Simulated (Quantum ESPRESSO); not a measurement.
**MgSe under changes of volume**

One of the cells (23.178 Å³/atom); the others are scaled copies at fixed shape and fractional positions:

```xyz
2
Lattice="3.0541 0.0000 0.0000 0.0000 3.1121 0.0000 0.0000 0.0000 4.8771" Properties=species:S:1:pos:R:3 pbc="T T T"
Mg    0.0000    0.0000    0.0000
Se    0.0000    1.5561    2.4386
```

The cell was built by a generator and needn't be a form met in nature.

```yaml
Program: Quantum ESPRESSO 7.5
Functional: LDA
Potentials_or_basis: PseudoDojo 0.4.1 SR LDA standard
Cutoff: 1170 eV
Density_cutoff: 4680 eV
k_mesh: 9 × 9 × 6
Occupations: fermi-dirac, width 0.05 eV
Spin: no spin polarisation
```

```tsv
volume (Å³/atom)	energy over the lowest point (meV/atom)	pressure (GPa)
21.787	0.00	-0.7
22.251	3.58	-1.7
22.714	9.79	-2.5
23.178	?	?
23.641	28.82	-4.0
24.105	41.18	-4.6
24.568	55.22	-5.1
```

**Question.** What does the run at 23.178 Å³/atom give?

**Answer.** Energy over the lowest point 18.29 meV/atom; pressure -3.3 GPa.

Worked out: A Birch-Murnaghan fit of order 3 (a polynomial in V^(-2/3)) to the other rows has its minimum at 21.45 Å³/atom, just outside them, with B0 = V·E''(V) = 50 GPa and B' = 4.3 at fixed shape and positions, which overstates the stiffness. It gives 18.27 meV/atom at 23.178 Å³/atom, against the run's 18.29, and -dE/dV = -3.3 GPa, against -3.3.

Energies are extrapolated to zero smearing.

Run times: 7 timed runs behind this (LDA single point; inputs of 2 atoms) needed 95 s to 2.3 min of wall time each (median 1.8 min), on one thread of Intel Xeon at 2.7 GHz. Launch command: `OMP_NUM_THREADS=1 pw.x -in pw.in > pw.out`. The hosts were shared with other jobs.
